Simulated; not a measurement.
# LaN: the volume at rest

LaN in the rock-salt structure, starting from this typed cell of 18.72 Å³ an atom.

```
CELL_PARAMETERS angstrom
0.00000 2.65500 2.65500
2.65500 0.00000 2.65500
2.65500 2.65500 0.00000
ATOMIC_POSITIONS crystal
La 0.00000 0.00000 0.00000
N 0.50000 0.50000 0.50000
```

Computed with an electronic-structure code (plane-wave DFT, scalar-relativistic): k mesh 8×8×8; Fermi–Dirac smearing of 0.1 eV; no spin. Cell and atoms are relaxed to zero stress with the symmetry kept and no dispersion correction.

Caveats: coarse k mesh.

Task: What volume results under PBE, LDA, PBEsol, and how much do the potentials matter?

Result: 
| functional | potentials | cutoff (eV) | volume (Å³/atom) | change (%) |
| --- | --- | --- | --- | --- |
| PBE | all-electron PAW datasets (no frozen core) | 320 | 18.71 | 0.0 |
| PBE | unnamed code generated PAW | 420 | 18.70 | -0.1 |
| PBE | unnamed code hand-made PAW | 870 | 18.71 | 0.0 |
| PBE | JTH PAW | 1320 | 18.78 | 0.4 |
| PBE | PseudoDojo norm-conserving | 1497 | 18.67 | -0.2 |
| PBE | norm-conserving | 1497 | 18.71 | 0.0 |
| LDA | unnamed code hand-made PAW | 870 | 17.72 | -5.3 |
| PBEsol | unnamed code hand-made PAW | 870 | 18.09 | -3.4 |
| PBEsol | PseudoDojo norm-conserving | 1497 | 18.05 | -3.5 |

From smallest to largest: LDA, PBEsol, PBE.
